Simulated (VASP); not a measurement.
# C₂F₂, self-consistent run: which settings are enough?

C₂F₂, molecule in box, 4 atoms in the cell. PBEsol; PAW potentials F, C (PBE set). VASP 6.6.1. The cell is changed on purpose: last atom moved by 0.04 Å along z.

Wanted: energy within 10 meV/atom.

What the run is for: energy.

POSCAR:
```
CF
1.0
   10.0000000000      0.0000000000      0.0000000000
    0.0000000000     10.0000000000      0.0000000000
    0.0000000000      0.0000000000     13.0000000000
F C
2 2
Direct
    0.4862750000      0.5164100000      0.6455307700
    0.5163250000      0.4877900000      0.3597000000
    0.4965450000      0.5066300000      0.5478692300
    0.5060550000      0.4975700000      0.4604384600
```

The series start from Plane-wave cutoff (eV): 520; Precision mode (PREC): Accurate; Projection operators (LREAL): Auto, ROPT -0.00025; Electronic algorithm: ALGO=Normal; Density mixing: defaults. Each series keeps the choices made before it, and each single choice may use up half of a tolerance.

## Plane-wave cutoff (eV)

| Plane-wave cutoff (eV) | Energy less reference (meV/atom) | SCF iterations | Time (s) |
|---|---|---|---|
| 400 | 1 | 27 | 44 |
| 460 | 6 | 26 | 43 |
| 520 | 6 | 27 | 62 |
| 600 | 4 | 26 | 70 |
| 720 (reference) | 0 | 26 | 103 |

## Precision mode (PREC)

| Precision mode (PREC) | Energy less reference (meV/atom) | SCF iterations | Time (s) |
|---|---|---|---|
| SingleN | -1 | 26 | 12 |
| Normal | 0 | 26 | 27 |
| Accurate (reference) | 0 | 26 | 70 |

## Projection operators (LREAL)

| Projection operators (LREAL) | Energy less reference (meV/atom) | SCF iterations | Time (s) |
|---|---|---|---|
| Auto, ROPT -0.005 | -2 | 26 | 12 |
| Auto, ROPT -0.002 | 1 | 26 | 11 |
| Auto, ROPT -0.001 | 0 | 25 | 11 |
| Auto, ROPT -0.0005 | 0 | 26 | 11 |
| Auto, ROPT -0.00025 | 0 | 26 | 12 |
| Auto, ROPT -0.0001 | 0 | 26 | 12 |
| False (reference) | 0 | 26 | 11 |

## Electronic algorithm

| Electronic algorithm | Energy less reference (meV/atom) | SCF iterations | Time (s) |
|---|---|---|---|
| ALGO=Normal | 0 | 26 | 12 |
| ALGO=Fast | 0 | 26 | 9.9 |
| ALGO=VeryFast | no result | 120 | 75 |
| ALGO=All ISEARCH=1 | 0 | 21 | 9.0 |
| ALGO=All ISEARCH=0 | 0 | 21 | 8.9 |
| ALGO=Damped TIME=0.4 | 0 | 31 | 10 |
| ALGO=Damped TIME=0.1 | 0 | 52 | 16 |

## Density mixing

| Density mixing | Energy less reference (meV/atom) | SCF iterations | Time (s) |
|---|---|---|---|
| defaults | 0 | 26 | 12 |
| AMIN=0.01 | 0 | 29 | 13 |
| AMIX=0.2 AMIN=0.01 | 0 | 32 | 14 |
| BMIX=3.0 AMIN=0.01 | 0 | 50 | 21 |
| AMIX=0.1 BMIX=0.0001 | 0 | 21 | 8.8 |
| WC=0 | 0 | 28 | 12 |
| AMIX=0.2 | 0 | 26 | 11 |
| MAXMIX=-10 | 0 | 26 | 11 |

## Question

The rows run from the loosest to the tightest (no order: electronic algorithm, density mixing). For each series: choose the loosest value from which every tighter one stays within half of the tolerance; where there is no order, keep the first row unless others stay within half of the tolerance and take at least 30 % less time, and then take the fastest.

## Answer

- Plane-wave cutoff (eV): 600
- Precision mode (PREC): SingleN
- Projection operators (LREAL): Auto, ROPT -0.005
- Electronic algorithm: ALGO=Normal
- Density mixing: defaults

## All choices together

| Input | Energy less reference (meV/atom) | Time (s) |
|---|---|---|
| the program's defaults (naive) | 8 | 9.3 |
| chosen settings | 1 | 12 |
| reference settings throughout | 0 | 91 |

The tolerance is met.

## The input

INCAR:
```
ALGO = Normal
EDIFF = 1E-6
EFERMI = MIDGAP
ENCUT = 600
GGA = PS
GGA_COMPAT = False
ISIF = 0
ISMEAR = 0
LASPH = True
LCHARG = False
LREAL = Auto
LWAVE = False
NELM = 120
NELMDL = -8
PREC = SingleN
ROPT = -0.005 -0.005
SIGMA = 0.03
```

KPOINTS:
```
k-points
0
Gamma
  1 1 1
```

Commands:
```
cat potpaw_PBE.64/F/POTCAR potpaw_PBE.64/C/POTCAR > POTCAR
mpirun -np 1 vasp_gam > vasp.out
```

The naive input happens to agree within the tolerance here, in 9.3 s.

The chosen input took VASP 6.6.1 12 s on 1 core (Intel Xeon 6975P-C (Granite Rapids)), a shared host.

## An input that fails: mixing far too strong

The electronic loop stops at its limit of 95 steps.

Changes against the starting input:
```
- NELM = 120
+ NELM = 95
+ IMIX = 1
+ AMIX = 1.5
+ BMIX = 0.0001
```
